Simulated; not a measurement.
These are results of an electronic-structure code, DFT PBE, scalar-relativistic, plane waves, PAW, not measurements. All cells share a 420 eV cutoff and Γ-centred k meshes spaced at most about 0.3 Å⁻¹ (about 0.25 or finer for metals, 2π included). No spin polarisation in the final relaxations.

These are static total energies at zero pressure. All come from trial cells, and lower structures may exist.

Question: Order these relaxed structures of LuSb by energy, lowest first, with the energy over the lowest of them.
A.

Space group Pm-3m (No. 221). a = 3.739 Å, b = 3.739 Å, c = 3.739 Å, α = 90.00°, β = 90.00°, γ = 90.00°
```
atom  site  symmetry       x       y       z
  Lu    1b      m-3m  0.5000  0.5000  0.5000
  Sb    1a      m-3m  0.0000  0.0000  0.0000
```

B.

Space group I4_1/amd:1 (No. 141). a = 4.359 Å, b = 4.359 Å, c = 10.856 Å, α = 90.00°, β = 90.00°, γ = 90.00°
```json
{"atom": "Lu", "site": "4a", "symmetry": "-4m2", "x": "0.0000", "y": "0.0000", "z": "0.0000"}
{"atom": "Sb", "site": "4b", "symmetry": "-4m2", "x": "0.5000", "y": "0.5000", "z": "0.0000"}
```

Answer: B (0 meV/atom), A (62 meV/atom). Forms: B I4_1/amd; A caesium chloride type, Pm-3m. Counting Sb atoms around Lu (those within 1.25 times the shortest such distance or 1.15 times the sum of covalent radii; a plus sign parts nearer from farther groups): B has Lu 4+4; A has Lu 8.

Spin–orbit coupling, which can matter for Sb, is left out. Cells relaxed within their symmetry can be saddle points. Some structure types and database cells were kept out of the candidates from the start, so a known form may be missing.

Cost: of two of the runs behind this (PBE cell relaxation; inputs of 2 to 4 atoms), the shorter took 68 s of wall time and the longer 14 min, on one thread of Arm Neoverse V1. Launch command: `dft run input.yaml --threads 1 --pin off --max-ram 2560MiB --backend cpu --events-out ev --progress --plain --runs-dir out`. The hosts were shared, and the program was a development build.
